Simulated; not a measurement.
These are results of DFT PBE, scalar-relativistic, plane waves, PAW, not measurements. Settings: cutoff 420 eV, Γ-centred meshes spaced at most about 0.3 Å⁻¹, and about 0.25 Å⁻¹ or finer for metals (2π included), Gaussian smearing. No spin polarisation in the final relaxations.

These are static total energies at zero pressure.

Two forms of In2P were relaxed alike.

A.

Space group I4_1/amd:1 (No. 141). a = 8.659 Å, b = 8.659 Å, c = 4.176 Å, α = 90.00°, β = 90.00°, γ = 90.00°
```tsv
atom	site	symmetry	x	y	z
In	8d	.2/m.	0.0000	0.7500	0.6250
P	4a	-4m2	0.0000	0.0000	0.0000
```

B.

Space group Fmmm (No. 69). a = 6.027 Å, b = 7.167 Å, c = 8.053 Å, α = 90.00°, β = 90.00°, γ = 90.00°
```
atom  site  symmetry       x       y       z
  In    8c     2/m..  0.0000  0.7500  0.2500
   P    4b       mmm  0.5000  0.0000  0.0000
```

Question: Which would you expect to be lower, and how large is the difference?

Answer: A is lower, by 126 meV/atom. A has space group I4_1/amd (No. 141), 26.1 Å³/atom and no gap on its mesh; B has space group Fmmm (No. 69), 29.0 Å³/atom and no gap. The denser one is the lower, and pressure would at first widen the difference. Even the lower one lies +0.22 eV/atom against the reference forms of the elements (uncorrected), so neither is stable at this level. In A, In is surrounded by 2 P at 2.67 Å, 4 In at 3.23 Å and 2 P at 3.39 Å; P is surrounded by 4 In at 2.67 Å and 4 In at 3.39 Å. In B, around In lie 2 P at 2.70 Å and 2 In at 3.01 Å; around P lie 4 In at 2.70 Å. Both come from invented guesses.

In Fmmm an odd number of electrons in the primitive cell allows no gap without spin; a larger cell or a magnetic state could open one. A magnetic state wasn't ruled out in cells without spin, among them Fmmm. Cells relaxed within their symmetry can be saddle points.

Time and hardware: of two of the runs behind this (PBE cell relaxation; inputs of 3 to 6 atoms), the shorter needed 2.9 min of wall time and the longer 3.7 min, on one thread of Arm Neoverse V1 or Intel Xeon Platinum 8488C (Sapphire Rapids). Launch command: `dft run input.yaml --threads 1 --pin off --max-ram 2560MiB --backend cpu --events-out ev --progress --plain --runs-dir out`. The hosts were shared, and the program was a development build.
